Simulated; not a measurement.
## TlF: frozen-core PAW against all-electron methods

```
Tl F
1.0
     4.45990    0.00000    0.00000
    -2.22995    3.86239    0.00000
     0.00000    0.00000    6.76911
Tl F
2 2
Direct
  0.33333 0.66667 0.99319
  0.66667 0.33333 0.49319
  0.33333 0.66667 0.38281
  0.66667 0.33333 0.88281
```

Atoms are numbered in the order listed.

The structure comes from a relaxation in the same program, started in the wurtzite type, and has space group P6_3mc. Whether it is a known phase or the ground state wasn't checked.

Spin–orbit coupling is left out, though it moves levels of the heavy atoms by tenths of an eV or more.

Levels of theory: DFT, PBE, PAW with the program's default frozen-core files, scalar-relativistic; DFT, PBE, all-electron PAW with datasets made for the crystal, scalar-relativistic; DFT, PBE, all-electron LAPW, scalar-relativistic.

For PAW: a Γ-centred 10×10×6 k mesh, Fermi–Dirac smearing of 0.08 eV, cutoff 420 eV, no spin polarisation. The crystal-made all-electron datasets (AE datasets) take a cutoff of 240 eV at this cell. LAPW targets a basis error of 1 meV/atom. The runs share mesh, smearing and spin set-up. Plane-wave (PAW) pressures include the program's estimate of the Pulay term.

Stress and pressure are positive in compression.

Spin–orbit coupling is left out, which moves gradients at and beside heavy atoms by some per cent and at worst by a factor of two.

Levels count from the top of the valence band.

| quantity | PAW | AE datasets | LAPW |
| --- | --- | --- | --- |
| pressure (GPa) | 0.01 | 0.01 | 0.01 |
| stress xx (GPa) | 0.04 | 0.04 | 0.04 |
| stress zz (GPa) | -0.04 | -0.04 | -0.04 |
| band gap (eV) | 3.380 | 3.379 | 3.379 |
| highest filled level at A (eV) | -1.272 | -1.272 | -1.272 |
| lowest empty level at A (eV) | 5.089 | 5.088 | 5.088 |
| highest filled level at L (eV) | -0.273 | -0.273 | -0.273 |
| lowest empty level at L (eV) | 3.446 | 3.445 | 3.445 |
| highest filled level at Γ (eV) | -0.916 | -0.917 | -0.917 |
| lowest empty level at Γ (eV) | 3.710 | 3.709 | 3.709 |
| field gradient Vzz at Tl1 (10²¹ V/m²) | -0.09 | -0.09 | – |
| field gradient Vzz at F3 (10²¹ V/m²) | 0.14 | 0.14 | – |

PAW's pressure differs from the LAPW value by about 0.01 GPa or less.

Run times: 3 timed runs behind this (inputs of 4 atoms) took 41 s to 3 min of wall time each, on one thread (processor not recorded). The program was a development build.
